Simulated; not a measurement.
# C: one candidate of a structure search

Aim: relax a trial structure of C and see where it ends.

Program: an electronic-structure code. Level of theory: DFT PBE, scalar-relativistic, plane waves, PAW. These are calculated values, not measurements.

1 further run of the same task is left out (it didn't finish).

## 1. The structure to begin with

Symmetry: P4/m, No. 83, tetragonal system. Conventional cell: a = 5.035 Å, b = 5.035 Å, c = 3.888 Å, α = 90.00°, β = 90.00°, γ = 90.00°. C (site symmetry m) has 3 C at 1.46 Å as nearest neighbours. C (site symmetry 1) has 4 C at 1.46 Å as nearest neighbours.

As a file:

```cif
data_structure
_symmetry_space_group_name_H-M 'P4/m'
_symmetry_Int_Tables_number 83
_cell_length_a 5.0349
_cell_length_b 5.0349
_cell_length_c 3.8885
_cell_angle_alpha 90.000
_cell_angle_beta 90.000
_cell_angle_gamma 90.000
_cell_volume 98.58
loop_
_atom_site_label
_atom_site_type_symbol
_atom_site_symmetry_multiplicity
_atom_site_Wyckoff_symbol
_atom_site_fract_x
_atom_site_fract_y
_atom_site_fract_z
_atom_site_occupancy
C1 C 4 k 0.95461 0.63746 0.50000 1
C2 C 8 l 0.20351 0.97452 0.18779 1
```

A structure generator made this guess: 3-, 4-connected net of one element (P4/m, No. 83). Lengths come from tabulated atomic sizes and are only a guess.

## 2. Probe: one point on a coarse mesh

input.yaml reads:

```yaml
crystal:
  lattice:
    - [5.03494131, 0.0, 0.0]
    - [0.0, 5.03494131, 0.0]
    - [0.0, 0.0, 3.88848767]
  atoms:
    - { symbol: C, position: [0.954609, 0.63746353, 0.5] }
    - { symbol: C, position: [0.045391, 0.36253647, 0.5] }
    - { symbol: C, position: [0.36253647, 0.954609, 0.5] }
    - { symbol: C, position: [0.63746353, 0.045391, 0.5] }
    - { symbol: C, position: [0.20351015, 0.97451935, 0.18778569] }
    - { symbol: C, position: [0.79648985, 0.02548065, 0.18778569] }
    - { symbol: C, position: [0.02548065, 0.20351015, 0.18778569] }
    - { symbol: C, position: [0.97451935, 0.79648985, 0.18778569] }
    - { symbol: C, position: [0.79648985, 0.02548065, 0.81221431] }
    - { symbol: C, position: [0.20351015, 0.97451935, 0.81221431] }
    - { symbol: C, position: [0.97451935, 0.79648985, 0.81221431] }
    - { symbol: C, position: [0.02548065, 0.20351015, 0.81221431] }
basis:
  ecutwfc: 420
kpoints:
  mp_grid: { grid: [4, 4, 4] }
hamiltonian:
  xc: pbe
scf:
  occupations: { method: gaussian, width: 0.1 }
  lower_state_search: "off"
output:
  forces: true
  stress: true
  eigenvalues: true
```

On the command line:

```console
$ dft run input.yaml --threads 1 --pin off --max-ram 2560MiB --backend cpu --events-out ev --progress --plain --runs-dir out
```

Standard output (excerpt; [...] marks lines left out):

```text
Warning: RAYON_NUM_THREADS=1 ignored (pool sized by the plan → 1); use --threads N
[...]
Pseudopotentials: kind: paw
Pseudopotential: C, paw, valence charge 4, recommended cutoff 420 eV (normal), C.paw
Functional definition: PBE
[...]
Crystal: 12 atoms, lattice volume = 98.576 Å³
Basis set: ecut = 420 eV, 1937 PW (Γ), exchange–correlation on 72×72×54 points (8 copies of the dense FFT grid, shifted against one another)
Bands: 36, of which v1, the nominal top of the filled ones, is band 24 counted from 1 (23 counted from 0)
Symmetry: 8 space group operations
Space group: P4/m (ITA 83), of the structure as read, at distance tolerance 4.6e-5 Å
k-points: 18 of 64
[...]
SCF iter   1: F=—  HF=-2997.381259 eV  |F-HF|=—  |Δ(HF+E_count)|=         —  Δρ=1.98e-2  dr2=2.66e-1  ethr=1.77e-3  ⟨swp⟩=7.6  Hψ=3313  notcnv=0  defer=32
[...]
SCF iter   7: F=-2997.315706 eV  HF=-2997.315706 eV  |F-HF|=2.33e-7  |Δ(HF+E_count)|=   6.27e-6  Δρ=5.99e-6  dr2=4.19e-8  ethr=2.08e-10  ⟨swp⟩=10.4  Hψ=3464  notcnv=0
[...]
SCF converged after 7 iterations
Free energy (F): -2997.315706 eV
[...]
E sigma→0 (E₀):  -2997.315706 eV
Fermi energy:    8.483568 eV
[...]
--- Forces (eV/Å), atoms counted from 1 ---
  atom   1  C      2.34037161    -6.58207156     0.00000000
  atom   2  C     -2.34037161     6.58207156     0.00000000
  atom   3  C      6.58207156     2.34037161     0.00000000
  atom   4  C     -6.58207156    -2.34037161     0.00000000
  atom   5  C      4.51694210    -1.15134546     3.43786641
  atom   6  C     -4.51694210     1.15134546     3.43786641
  atom   7  C      1.15134546     4.51694210     3.43786641
  atom   8  C     -1.15134546    -4.51694210     3.43786641
[...]
--- Stress (GPa, compression-positive) ---
       48.819860       0.000000       0.000000
       -0.000000      48.819860       0.000000
        0.000000       0.000000      26.115456
  P = ⅓ Tr σ = 41.2517 GPa (412.517 kbar)
--- Band table (eV; the first three rows and the last of 18) ---
[...]
```

Run time: 4.4 s. Hardware: 1 thread of Arm Neoverse V1, shared host; peak memory 0.33 GiB.

The probe gives pressure 41.3 GPa, largest force 6.99 eV/Å, gap on this mesh 1.21 eV. A guess like this is first relaxed loosely on the coarse mesh.

## 3. Rough relaxation on the coarse mesh

Changes to input.yaml since step 2:

```diff
@@ -31 +31,6 @@
   eigenvalues: true
+relax:
+  adjacent_minimum: "off"
+  f_tol: 0.04
+  max_steps: 70
+  cell: { stress_tol: 0.4 }
```

On the command line:

```console
$ dft run input.yaml --threads 1 --pin off --max-ram 2560MiB --backend cpu --events-out ev --progress --plain --runs-dir out
```

Standard output:

```text
Warning: RAYON_NUM_THREADS=1 ignored (pool sized by the plan → 1); use --threads N
Engine: dft, aarch64-unknown-linux-gnu
[... 3 set-up lines as earlier in the session ...]
  parameter kappa = 0.804
  parameter beta = 0.06672455060314922
  exchange = pbe_x(kappa = kappa, mu = beta*pi^2/3)
  correlation = pbe_c(beta = beta)
Crystal: 12 atoms, lattice volume = 98.576 Å³
Basis set: ecut = 420 eV, 1937 PW (Γ), exchange–correlation on 72×72×54 points (8 copies of the dense FFT grid, shifted against one another)
Bands: 36, of which v1, the nominal top of the filled ones, is band 24 counted from 1 (23 counted from 0)
[... 2 set-up lines as earlier in the session ...]
k-points: 18 of 64
Non-local potential: C, projectors of the file, l = 0: 2, l = 1: 2, l = 2: 1
PAW form: soft (Blöchl's): semilocal exchange-correlation on the pseudo side does not see the compensation charge
PAW one-centre angular grid: C, 110 points (default); XC on 64 Gauss nodes
Initial density: superposition of atomic densities (neutral atoms: chi_scale 0, normalization atom), corrected by the library's trained network
Initial wavefunctions: pseudopotential atomic-orbital guess
Functional: x = pbe(κ = 0.804, μ = 0.2195149727645171), c = pbe(β = 0.06672455060314922)
SCF iter   1: F=—  HF=-2997.381259 eV  |F-HF|=—  |Δ(HF+E_count)|=         —  Δρ=1.98e-2  dr2=2.66e-1  ethr=1.77e-3  ⟨swp⟩=7.6  Hψ=3313  notcnv=0  defer=32
preconditioner: auto → Resta (q_TF=auto, 2.420 Å⁻¹)  ε∞=3.7  [insulator: Δε(μ)=1.310 eV  Ē_g=15.865 eV  σ=0.100 eV  W_gap=1.00  n_scr=26 (ndim 8)  ℏωp=25.9 eV  f_vac=0.155  D(μ)=0.00/eV (n_scr^D=0)  ε∞_Penn≈3.7]
SCF iter   2: F=—  HF=-2997.323790 eV  |F-HF|=—  |Δ(HF+E_count)|=   5.75e-2  Δρ=1.01e-2  dr2=6.74e-2  ethr=5.54e-4  ⟨swp⟩=2.0  Hψ=860  notcnv=0  defer=99
SCF iter   3: F=—  HF=-2997.313558 eV  |F-HF|=—  |Δ(HF+E_count)|=   1.02e-2  Δρ=1.53e-3  dr2=2.44e-3  ethr=1.40e-4  ⟨swp⟩=2.0  Hψ=965  notcnv=0  defer=99
SCF iter   4: F=—  HF=-2997.314744 eV  |F-HF|=—  |Δ(HF+E_count)|=   1.19e-3  Δρ=5.18e-4  dr2=5.41e-4  ethr=5.08e-6  ⟨swp⟩=2.0  Hψ=995  notcnv=0  defer=99
SCF iter   5: F=—  HF=-2997.315556 eV  |F-HF|=—  |Δ(HF+E_count)|=   8.12e-4  Δρ=1.46e-4  dr2=6.62e-5  ethr=1.13e-6  ⟨swp⟩=2.1  Hψ=893  notcnv=0  defer=99
SCF iter   6: F=—  HF=-2997.315700 eV  |F-HF|=—  |Δ(HF+E_count)|=   1.44e-4  Δρ=3.05e-5  dr2=1.61e-6  ethr=1.38e-7  ⟨swp⟩=2.7  Hψ=1045  notcnv=0  defer=106
SCF iter   7: F=-2997.315706 eV  HF=-2997.315706 eV  |F-HF|=2.33e-7  |Δ(HF+E_count)|=   6.17e-6  Δρ=6.01e-6  dr2=4.12e-8  ethr=2.08e-10  ⟨swp⟩=13.5  Hψ=4153  notcnv=0
SCF 1 converged in 7 iterations: F = -2997.315706 eV  dr2 = 4.12e-8
relax step   1: F+E_penalty+E_count = -2997.31570619 eV  Δ(F+E_penalty+E_count) = +0.000e0 eV  max|allowed force component| = 6.582e0 eV/Å  Δτ_max = 0.0000 Å  P = +41.252 GPa  Ω = 98.576 Å³  (7 SCF iters, dr2 threshold 1.00e-7 eV, accepted)
Crystal: 12 atoms, lattice volume = 107.710 Å³
Basis set: ecut = 420 eV, 2109 PW (Γ), exchange–correlation on 72×72×54 points (8 copies of the dense FFT grid, shifted against one another)
Initial density: handed on by an earlier stage of this run
Initial wavefunctions: those handed on with the density
iter 1 solved again at ethr=2.19e-3 eV; its pass at ethr=3.10e-3 eV (dr2=1.05e0 eV) is discarded
SCF iter   1: F=—  HF=-3001.336466 eV  |F-HF|=—  |Δ(HF+E_count)|=         —  Δρ=2.88e-2  dr2=1.05e0  ethr=2.19e-3  ⟨swp⟩=2.6  Hψ=3862  notcnv=0
preconditioner: auto → Resta (q_TF=auto, 2.384 Å⁻¹)  ε∞=3.7  [insulator: Δε(μ)=1.051 eV  Ē_g=15.213 eV  σ=0.100 eV  W_gap=1.00  n_scr=30 (ndim 8)  ℏωp=24.8 eV  f_vac=0.212  D(μ)=0.00/eV (n_scr^D=0)  ε∞_Penn≈3.7  vacuum switching on, ρ_ref=1.7e-2 e/Å³]
SCF iter   2: F=—  HF=-3001.086284 eV  |F-HF|=—  |Δ(HF+E_count)|=   2.50e-1  Δρ=1.26e-2  dr2=1.51e-1  ethr=2.19e-3  ⟨swp⟩=2.2  Hψ=1086  notcnv=0
SCF iter   3: F=—  HF=-3001.047402 eV  |F-HF|=—  |Δ(HF+E_count)|=   3.89e-2  Δρ=3.25e-3  dr2=1.17e-2  ethr=3.15e-4  ⟨swp⟩=2.4  Hψ=1198  notcnv=0  defer=102
SCF iter   4: F=—  HF=-3001.046546 eV  |F-HF|=—  |Δ(HF+E_count)|=   8.56e-4  Δρ=8.20e-4  dr2=8.57e-4  ethr=2.43e-5  ⟨swp⟩=2.3  Hψ=917  notcnv=0  defer=102
SCF iter   5: F=—  HF=-3001.046827 eV  |F-HF|=—  |Δ(HF+E_count)|=   2.81e-4  Δρ=1.60e-4  dr2=2.53e-5  ethr=1.79e-6  ⟨swp⟩=2.1  Hψ=893  notcnv=0  defer=102
SCF iter   6: F=-3001.046843 eV  HF=-3001.046843 eV  |F-HF|=4.77e-7  |Δ(HF+E_count)|=   1.58e-5  Δρ=2.43e-5  dr2=6.44e-7  ethr=2.50e-9  ⟨swp⟩=12.9  Hψ=4483  notcnv=0
SCF 2 converged in 6 iterations: F = -3001.046843 eV  dr2 = 6.44e-7
relax step   2: F+E_penalty+E_count = -3001.04684319 eV  Δ(F+E_penalty+E_count) = -3.731e0 eV  max|allowed force component| = 2.620e0 eV/Å  Δτ_max = 0.0813 Å  P = +15.267 GPa  Ω = 107.710 Å³  energy of the carried Pulay correction = -3.182e-2 eV  (6 SCF iters, dr2 threshold 1.20e-6 eV, accepted)
Crystal: 12 atoms, lattice volume = 117.292 Å³
Basis set: ecut = 420 eV, 2321 PW (Γ), exchange–correlation on 72×72×54 points (8 copies of the dense FFT grid, shifted against one another)
SCF iter   1: F=—  HF=-3002.607745 eV  |F-HF|=—  |Δ(HF+E_count)|=         —  Δρ=4.54e-2  dr2=1.89e0  ethr=3.10e-3  ⟨swp⟩=7.9  Hψ=3134  notcnv=0  defer=16
preconditioner: auto → Resta (q_TF=auto, 2.351 Å⁻¹)  ε∞=3.7  [insulator: Δε(μ)=0.917 eV  Ē_g=14.532 eV  σ=0.100 eV  W_gap=1.00  n_scr=30 (ndim 8)  ℏωp=23.8 eV  f_vac=0.228  D(μ)=0.00/eV (n_scr^D=0)  ε∞_Penn≈3.7  vacuum switching on, ρ_ref=1.5e-2 e/Å³]
SCF iter   2: F=—  HF=-3002.150905 eV  |F-HF|=—  |Δ(HF+E_count)|=   4.57e-1  Δρ=2.13e-2  dr2=3.17e-1  ethr=3.10e-3  ⟨swp⟩=2.3  Hψ=1108  notcnv=0  defer=106
SCF iter   3: F=—  HF=-3002.076065 eV  |F-HF|=—  |Δ(HF+E_count)|=   7.48e-2  Δρ=4.31e-3  dr2=1.40e-2  ethr=6.60e-4  ⟨swp⟩=2.3  Hψ=969  notcnv=0  defer=111
SCF iter   4: F=—  HF=-3002.076048 eV  |F-HF|=—  |Δ(HF+E_count)|=   1.73e-5  Δρ=1.04e-3  dr2=1.03e-3  ethr=2.92e-5  ⟨swp⟩=2.1  Hψ=877  notcnv=0  defer=111
SCF iter   5: F=—  HF=-3002.076426 eV  |F-HF|=—  |Δ(HF+E_count)|=   3.78e-4  Δρ=1.64e-4  dr2=2.97e-5  ethr=2.14e-6  ⟨swp⟩=2.3  Hψ=1082  notcnv=0  defer=111
SCF iter   6: F=-3002.076442 eV  HF=-3002.076442 eV  |F-HF|=2.98e-8  |Δ(HF+E_count)|=   1.63e-5  Δρ=2.31e-5  dr2=1.18e-6  ethr=2.50e-9  ⟨swp⟩=13.8  Hψ=4461  notcnv=0
SCF 3 converged in 6 iterations: F = -3002.076442 eV  dr2 = 1.18e-6
relax step   3: F+E_penalty+E_count = -3002.07644215 eV  Δ(F+E_penalty+E_count) = -1.030e0 eV  max|allowed force component| = 8.072e-1 eV/Å  Δτ_max = 0.1657 Å  P = -5.378 GPa  Ω = 117.292 Å³  energy of the carried Pulay correction = -6.233e-2 eV  (6 SCF iters, dr2 threshold 1.20e-6 eV, accepted)
[... 11 lines left out ...]
relax step   4: F+E_penalty+E_count = -3002.08655846 eV  Δ(F+E_penalty+E_count) = -1.012e-2 eV  max|allowed force component| = 8.447e-1 eV/Å  Δτ_max = 0.0154 Å  P = -1.629 GPa  Ω = 115.263 Å³  energy of the carried Pulay correction = -5.610e-2 eV  (6 SCF iters, dr2 threshold 1.20e-6 eV, accepted)
[... 9 lines left out ...]
relax step   5: F+E_penalty+E_count = -3002.15928385 eV  Δ(F+E_penalty+E_count) = -7.273e-2 eV  max|allowed force component| = 1.355e-1 eV/Å  Δτ_max = 0.0203 Å  P = -0.369 GPa  Ω = 115.123 Å³  energy of the carried Pulay correction = -5.566e-2 eV  (5 SCF iters, dr2 threshold 1.20e-6 eV, accepted)
[... 10 lines left out ...]
relax step   6: F+E_penalty+E_count = -3002.16224362 eV  Δ(F+E_penalty+E_count) = -2.960e-3 eV  max|allowed force component| = 1.586e-2 eV/Å  Δτ_max = 0.0090 Å  P = -0.003 GPa  Ω = 114.993 Å³  energy of the carried Pulay correction = -5.526e-2 eV  (5 SCF iters, dr2 threshold 1.15e-6 eV, accepted)
[... 10 lines left out ...]
relax step   7: F+E_penalty+E_count = -3002.30933822 eV  Δ(F+E_penalty+E_count) = -1.471e-1 eV  max|allowed force component| = 2.878e-2 eV/Å  Δτ_max = 0.0000 Å  P = +1.511 GPa  Ω = 114.993 Å³  stress off target by 1.99e0 GPa  SCF on the basis re-selected at this cell (its energy is not comparable with the rows above)  (5 SCF iters)
[... 11 lines left out ...]
relax step   8: F+E_penalty+E_count = -3002.31102615 eV  Δ(F+E_penalty+E_count) = -1.688e-3 eV  max|allowed force component| = 4.292e-2 eV/Å  Δτ_max = 0.0024 Å  P = -0.149 GPa  Ω = 116.022 Å³  energy of the carried Pulay correction = -3.755e-3 eV  (5 SCF iters, dr2 threshold 1.20e-6 eV, accepted)
[... 9 lines left out ...]
relax step   9: F+E_penalty+E_count = -3002.31179340 eV  Δ(F+E_penalty+E_count) = -7.672e-4 eV  max|allowed force component| = 5.677e-3 eV/Å  Δτ_max = 0.0008 Å  P = +0.005 GPa  Ω = 115.895 Å³  energy of the carried Pulay correction = -3.261e-3 eV  (5 SCF iters, dr2 threshold 1.15e-7 eV, accepted)
iter 1 solved again at ethr=3.18e-7 eV; its pass at ethr=3.10e-3 eV (dr2=1.53e-4 eV) is discarded
SCF iter   1: F=—  HF=-3002.314900 eV  |F-HF|=—  |Δ(HF+E_count)|=         —  Δρ=5.16e-5  dr2=4.36e-7  ethr=3.18e-7  ⟨swp⟩=3.3  Hψ=5024  notcnv=0
preconditioner: auto → Resta (q_TF=auto, 2.356 Å⁻¹)  ε∞=3.6  [insulator: Δε(μ)=0.767 eV  Ē_g=14.806 eV  σ=0.100 eV  W_gap=1.00  n_scr=30 (ndim 8)  ℏωp=23.9 eV  f_vac=0.213  D(μ)=0.00/eV (n_scr^D=0)  ε∞_Penn≈3.6]
SCF iter   2: F=—  HF=-3002.314896 eV  |F-HF|=—  |Δ(HF+E_count)|=   3.63e-6  Δρ=2.70e-5  dr2=1.21e-7  ethr=9.08e-10  ⟨swp⟩=2.4  Hψ=1123  notcnv=0
SCF iter   3: F=-3002.314897 eV  HF=-3002.314897 eV  |F-HF|=8.69e-10  |Δ(HF+E_count)|=   8.09e-7  Δρ=1.45e-6  dr2=2.29e-9  ethr=1.60e-11  ⟨swp⟩=8.2  Hψ=3262  notcnv=0
SCF 10 converged in 3 iterations: F = -3002.314897 eV  dr2 = 2.29e-9
relax step  10: F+E_penalty+E_count = -3002.31489673 eV  Δ(F+E_penalty+E_count) = -3.103e-3 eV  max|allowed force component| = 5.734e-3 eV/Å  Δτ_max = 0.0000 Å  P = +0.013 GPa  Ω = 115.895 Å³  stress off target by 2.48e-2 GPa  SCF on the basis re-selected at this cell (its energy is not comparable with the rows above)  (3 SCF iters)
basis re-selected at this cell: Δ(F+E_penalty+E_count) = -3.103e-3 eV, ΔP = +0.009 GPa vs the last step (what re-selecting the basis moved, of the pressure what is left beyond the Pulay correction that the steps carried, after the strain that the cell walked since its last selection, with what the two solves' SCF thresholds leave and, on support functions, any second-order correction that the steps lacked; it is no measure of the basis error at this ecutwfc). This SCF's stress stands 2.48e-2 GPa from its target on what of the cell is left free (relax.cell.stress_tol is 4.00e-1 GPa) and its largest allowed force component is 5.73e-3 eV/Å (relax.f_tol is 4.00e-2 eV/Å): within both
SCF converged after 3 iterations
Free energy (F): -3002.314897 eV
Harris-Foulkes:  -3002.314897 eV  (|F-HF|=8.69e-10)
Internal energy: -3002.314897 eV  (E = F + TS)
E sigma→0 (E₀):  -3002.314897 eV
Fermi energy:    6.775351 eV
--- Per-component energies (eV) ---
  E_band       = -131.825240
  E_kinetic    = 1088.715954
  E_local      = -2868.967702  (includes V_loc(G=0)·N_el)
  E_nonlocal   = 323.103867
  E_hartree    = 1059.222888
  E_xc         = -576.542198
  E_vxc        = -714.364319  (∫ρ·V_xc dr)
  E_paw        = -1189.780433  (= ΣΔE_a)
  E_vpaw       = -78.758108  (= ΣTr[D̂ρ^β])
  E_aug_tail   = 0.000093  (compensation charges beyond the density's cutoff)
  E_ewald      = -838.067366
  E_smearing   = -0.000000  (= −TS)
  E_closure    = -0.000000  (closes the sum)
  Σ components = -3002.314897   (vs F -3002.314897, Δ=0.00e0)
--- Forces (eV/Å), atoms counted from 1 ---
  atom   1  C      0.00014644     0.00573359     0.00000000
  atom   2  C     -0.00014644    -0.00573359     0.00000000
  atom   3  C     -0.00573359     0.00014644     0.00000000
  atom   4  C      0.00573359    -0.00014644     0.00000000
  atom   5  C      0.00183371    -0.00003559     0.00367594
  atom   6  C     -0.00183371     0.00003559     0.00367594
  atom   7  C      0.00003559     0.00183371     0.00367594
  atom   8  C     -0.00003559    -0.00183371     0.00367594
  atom   9  C     -0.00183371     0.00003559    -0.00367594
  atom  10  C      0.00183371    -0.00003559    -0.00367594
  atom  11  C     -0.00003559    -0.00183371    -0.00367594
  atom  12  C      0.00003559     0.00183371    -0.00367594
  max |Σ_I F_I| component: 3.04e-17 eV/Å
--- Stress (GPa, compression-positive) ---
        0.024761       0.000000       0.000000
       -0.000000       0.024761       0.000000
        0.000000       0.000000      -0.009617
  P = ⅓ Tr σ = 0.0133 GPa (0.133 kbar)
--- Band table (eV; the first three rows and the last of 18) ---
  k-point 0: bands = ["-15.0276", "-10.0231", "-10.0231", "-9.9428", "-9.6177", "-7.3555", "-4.9172", "-4.2394", "-4.2394", "-2.6738", "-2.6738", "-2.4352", "-2.3651", "-2.2522", "-1.2813", "-0.5210", "0.1433", "0.8448", "0.8448", "3.4404", "3.8703", "3.8703", "4.4454", "4.4454", "8.4433", "9.0312", "10.1258", "11.1563", "11.1563", "11.8652", "13.5615", "14.3580", "14.4582", "14.4582", "14.7158", "14.8494"]
  k-point 1: bands = ["-14.6257", "-10.9287", "-9.7541", "-9.5852", "-9.5852", "-7.3592", "-6.2423", "-6.2423", "-4.0670", "-3.4610", "-2.0270", "-1.9138", "-1.7276", "-0.7696", "-0.7696", "0.5114", "1.4733", "1.4733", "1.5427", "2.0792", "3.2489", "3.2489", "4.6561", "4.6561", "8.7068", "10.3199", "10.4069", "10.4069", "10.5472", "11.5844", "11.9585", "13.0868", "13.4941", "13.4941", "14.1600", "14.6346"]
  k-point 2: bands = ["-13.9039", "-12.3071", "-9.5301", "-8.3534", "-8.3534", "-8.2302", "-8.2302", "-7.0848", "-4.9577", "-3.9386", "-1.6601", "-1.1060", "0.1893", "0.2457", "0.6164", "0.7999", "0.7999", "1.1284", "1.1284", "2.6843", "3.6618", "3.6618", "4.5286", "4.5286", "9.0360", "9.2044", "10.1192", "10.1192", "11.1164", "11.3765", "11.5455", "11.5455", "12.2768", "12.6889", "13.5096", "13.6068"]
  k-point 17: bands = ["-13.8362", "-11.5844", "-10.4379", "-10.4379", "-8.6267", "-8.6267", "-5.9258", "-4.1914", "-4.1914", "-3.2623", "-2.3919", "-1.8574", "-1.5261", "-1.5261", "-1.2738", "-0.8682", "0.4279", "3.2557", "3.3570", "3.3570", "3.4569", "3.4569", "4.0676", "6.3963", "8.8501", "8.8501", "9.0714", "10.6196", "10.6196", "11.6574", "11.6574", "12.1230", "12.2106", "13.9742", "14.4357", "14.4357"]
--- Relaxed structure (8 steps of the walk, 8 accepted, 2 SCFs on fresh bases) ---
  F+E_penalty+E_count = -3002.31489673 eV   max|allowed force component| = 5.734e-3 eV/Å   (the final SCF, on the basis selected at the relaxed cell)
  cell:  # Å, volume = 115.8954 Å³
    - [5.473513232855569, 9.995089675978367e-32, 0.0]
    - [9.99509231830885e-32, 5.473513232855569, 0.0]
    - [0.0, 0.0, 3.868422464891957]
  atoms:
    - { symbol: C, position: [0.999996855247319, 0.6233622052836855, 0.49999999999999994] }
    - { symbol: C, position: [3.144752681094126e-6, 0.3766377947163145, 0.49999999999999994] }
    - { symbol: C, position: [0.3766377947163145, 0.999996855247319, 0.49999999999999994] }
    - { symbol: C, position: [0.6233622052836855, 3.144752681093783e-6, 0.49999999999999994] }
    - { symbol: C, position: [0.207344848838032, 0.999998306039803, 0.20138397239548414] }
    - { symbol: C, position: [0.792655151161968, 1.6939601971739684e-6, 0.20138397239548414] }
    - { symbol: C, position: [1.6939601971732792e-6, 0.207344848838032, 0.20138397239548414] }
    - { symbol: C, position: [0.999998306039803, 0.792655151161968, 0.20138397239548414] }
    - { symbol: C, position: [0.792655151161968, 1.6939601971739684e-6, 0.7986160276045157] }
    - { symbol: C, position: [0.207344848838032, 0.999998306039803, 0.7986160276045157] }
    - { symbol: C, position: [0.999998306039803, 0.792655151161968, 0.7986160276045157] }
    - { symbol: C, position: [1.6939601971732792e-6, 0.207344848838032, 0.7986160276045157] }
```

Run time: 51 s. Hardware: 1 thread of Arm Neoverse V1, shared host; peak memory 0.36 GiB.

Step by step:

```csv
step,E - E(step 1) (eV/cell),largest force component (eV/Å),pressure (GPa),volume (Å³)
1,0.0000,6.5821,41.25,98.58
2,-3.7311,2.6202,15.27,107.71
3,-4.7607,0.8072,-5.38,117.29
4,-4.7709,0.8447,-1.63,115.26
5,-4.8436,0.1355,-0.37,115.12
6,-4.8465,0.0159,0.00,114.99
7,-4.9936,0.0288,1.51,114.99
8,-4.9953,0.0429,-0.15,116.02
9,-4.9961,0.0057,0.00,115.90
10,-4.9992,0.0057,0.01,115.90
```

Step 1 is the start. Steps 7, 10 each repeat the geometry before them on a plane-wave basis chosen anew, so the energy can jump there without any move.

|  | before | after | change |
| --- | --- | --- | --- |
| a (Å) | 5.035 | 5.474 | +8.7 % |
| b (Å) | 5.035 | 5.474 | +8.7 % |
| c (Å) | 3.888 | 3.868 | -0.5 % |
| volume (Å³/atom) | 8.21 | 9.66 | +17.6 % |
| shortest distance (Å) | 1.458 | 1.350 | -7.4 % |
| space group (0.01 Å) | P4/m | P4/mmm | changed |

[end of part 1 of 2]
